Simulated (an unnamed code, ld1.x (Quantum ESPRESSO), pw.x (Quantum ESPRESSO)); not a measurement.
**Equation-of-state test of one TM potential (boron)**

B, norm-conserving Troullier–Martins (Kleinman–Bylander form), made with ld1.x (Quantum ESPRESSO) 7.5 (LDA (PW92), scalar-relativistic). Core [He], reference 2s2 2p0.5 (charge +0.5). Waves: 2s (bound): rc 1.15 bohr; 2p (bound): rc 1.90 bohr; 3d channel at -0.05 Ry: rc 1.75 bohr. Local part: all-electron potential smoothed inside 1.40 bohr (lloc = -2). Core correction: none.

Crystal test: diamond B in pw.x 7.5, no spin, 11³ k-points, Fermi–Dirac smearing 0.01 Ry, cutoffs 75/300 Ry. The reference is all-electron LAPW (unnamed code) with the same functional, mesh and smearing; V0 and B0 come from Birch–Murnaghan fits to the pressures at five volumes. Errors are pseudo minus all-electron; Δ is the rms difference of the E(V) curves that follow from these fits, minima aligned, over ±6 % about the mean V0. Mesh and smearing are coarse, so the numbers serve the comparison and aren't converged zero-temperature values; the lattice is a test structure that the element need not adopt.

All-electron: a0 = 4.003 Å (V0 = 8.02 Å³/atom), B0 = 189.6 GPa.

Problem. How far does the potential miss the all-electron equation of state?

Solution. mean pressure error (GPa): -3.61; a0 (Å): 3.977; a0 error (%): -0.65; B0 error (%): -0.3; Δ (meV/atom): 6.5. The largest radius (1.90 bohr) exceeds half the bond length (1.64 bohr), so the spheres overlap, which is one possible source of error among others. This is a poor potential for the solid.

```
V (Å³/atom)  P all-electron (GPa)  P pseudo (GPa)
      7.621                 10.51            6.20
      7.821                  4.90            0.97
      8.022                 -0.11           -3.69
      8.223                 -4.58           -7.85
      8.423                 -8.58          -11.57
```

Problem. At the middle volume, how do free energy and pressure move when the wave cutoff is lowered (ecutrho kept at four times it)?

Solution.

| cutoff (Ry) | shift of F (meV/atom) | shift of P (GPa) |
| --- | --- | --- |
| 34 | +29.4 | -0.19 |
| 45 | +21.4 | -0.57 |
| 60 | +5.0 | -0.47 |

The run at the middle volume (56 k-points, 7 iterations) took about 6.2 s on one core of a shared host (Neoverse-V1, 32 threads, 247 GiB, load 16).
